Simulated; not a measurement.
Put W₅C in P-6m2 (No. 187): W on 2i, 2g and 1d; C on 1a. The guess for W₅C was proposed by analogy with related compounds.

The calculation used DFT PBE, scalar-relativistic, plane waves, PAW. Cutoff 420 eV, Γ-centred mesh, Gaussian smearing, no spin polarisation.

Energies over the elements count from the elements' standard structures at the same level, with no fitted energy shifts.

Problem. Which cell and coordinates does it relax to?

Solution.

Space group P-6m2 (No. 187). a = 2.835 Å, b = 2.835 Å, c = 12.583 Å, α = 90.00°, β = 90.00°, γ = 120.00°
```json
{"atom": "W", "site": "2i", "symmetry": "3m.", "x": "0.6667", "y": "0.3333", "z": "0.1135"}
{"atom": "W", "site": "2g", "symmetry": "3m.", "x": "0.0000", "y": "0.0000", "z": "0.6928"}
{"atom": "W", "site": "1d", "symmetry": "-6m2", "x": "0.3333", "y": "0.6667", "z": "0.5000"}
{"atom": "C", "site": "1a", "symmetry": "-6m2", "x": "0.0000", "y": "0.0000", "z": "0.0000"}
```

Around W on a site of symmetry 3m lie 3 C at 2.17 Å and 10 W at 2.84–2.94 Å; W on a second site of symmetry 3m has 12 W at 2.84–2.94 Å; W on a site of symmetry -6m2 is surrounded by 12 W at 2.84–2.93 Å; around C lie 6 W at 2.17 Å. Another local minimum with the same sites may exist.

Problem. Where does its energy lie, and is it a metal?

Solution. The energy over the elements is +0.30 eV/atom and the gap on the 12×12×4 mesh of the 6-atom cell is 0 eV (a metal). A positive value: parting into the elements would lower its energy.

The last run used Gaussian smearing of 0.10 eV. These runs have no spin–orbit coupling, which can matter for W. The reference form of C is held partly by dispersion forces, which this level lacks. Symmetry constrained the relaxation, so the result can be a saddle point. Another cell of the same search, in I4/mmm, lies 141 meV/atom lower, so this cell isn't the stable form at this level.

Cost: 3 of the runs behind this (PBE cell relaxation; inputs of 6 atoms) took 36 s to 4.3 min of wall time each, on one thread of Arm Neoverse V2. Launch command: `dft run input.yaml --threads 1 --pin off --max-ram 2560MiB --backend cpu --events-out ev --progress --plain --runs-dir out`. The hosts were shared, and the program was a development build.
